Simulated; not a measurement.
Theory: DFT PBE, scalar-relativistic, plane waves, PAW. Settings: cutoff 420 eV, Γ-centred meshes spaced at most about 0.3 Å⁻¹, and about 0.25 Å⁻¹ or finer for metals (2π included), Gaussian smearing. No spin polarisation.

Each guess is relaxed in cell and atoms at zero pressure, on a coarse mesh first where it starts far from rest and then on a converged one. The steps can't lower the symmetry of the start, but it can rise. Energies are static (0 K, no zero-point motion).

Two unrelaxed guesses for ZnCd2Se2S:

A.

Space group P4/mmm (No. 123). a = 4.611 Å, b = 4.611 Å, c = 5.919 Å, α = 90.00°, β = 90.00°, γ = 90.00°
```
atom  site  symmetry       x       y       z
  Zn    1b     4/mmm  0.0000  0.0000  0.5000
  Cd    2f      mmm. 0.0000  0.5000  0.0000
  Se    2h       4mm  0.5000  0.5000  0.2788
   S    1a     4/mmm  0.0000  0.0000  0.0000
```

B.

Space group P-3m1 (No. 164). a = 3.993 Å, b = 3.993 Å, c = 10.259 Å, α = 90.00°, β = 90.00°, γ = 120.00°
```json
{"atom": "Zn", "site": "1b", "symmetry": "-3m.", "x": "0.0000", "y": "0.0000", "z": "0.5000"}
{"atom": "Cd", "site": "2c", "symmetry": "3m.", "x": "0.0000", "y": "0.0000", "z": "0.2447"}
{"atom": "Se", "site": "2d", "symmetry": "3m.", "x": "0.3333", "y": "0.6667", "z": "0.2618"}
{"atom": "S", "site": "1a", "symmetry": "-3m.", "x": "0.0000", "y": "0.0000", "z": "0.0000"}
```

Problem. Do they relax into the same structure? If not, which is lower?

Solution. No. B ends lower, by 98 meV/atom. A: P4/mmm at 21.0 Å³/atom → P4/mmm at 25.2 Å³/atom; B: P-3m1 at 23.6 Å³/atom → P-3m1 at 25.4 Å³/atom. Counting S or Se atoms around Cd and Zn (for each partner element, those within 1.25 times its shortest distance or 1.15 times the sum of covalent radii, where it is the nearest in units of that sum or under 1.3; the shortest distance is added where it is long for a bond), the end of A has Zn 2 from 2.8 Å, Cd 6 and the end of B has Zn 6, Cd 4. The end of A holds Se–Se pairs (shortest 2.61 Å); in the end of B the shortest Se–Se distance is 3.81 Å. End of A. Conventional cell: a = 5.223 Å, c = 5.533 Å. Around Zn lie 2 S at 2.77 Å; Cd has 2 S at 2.61 Å and 4 Se at 2.99 Å; around Se lie 1 Se at 2.61 Å, 1 Se at 2.92 Å and 4 Cd at 2.99 Å; around S lie 4 Cd at 2.61 Å and 2 Zn at 2.77 Å. End of B. Conventional cell: a = 4.010 Å, c = 10.939 Å. Around Zn lie 6 Se at 2.77 Å and 2 Cd at 3.12 Å; around Cd lie 1 S at 2.35 Å, 3 Se at 2.82 Å and 1 Zn at 3.12 Å; around Se lie 3 Zn at 2.77 Å and 3 Cd at 2.82 Å; around S lie 2 Cd at 2.35 Å.

Cells without such a test can be saddle points. Shaken at random and relaxed again, the end of B falls into a cell with space group R3m (No. 160), 0.48 eV/atom lower and the lowest form computed, so it is a saddle point or a shallow minimum. Some candidate types were left out of the draw beforehand, so a known form may be missing.
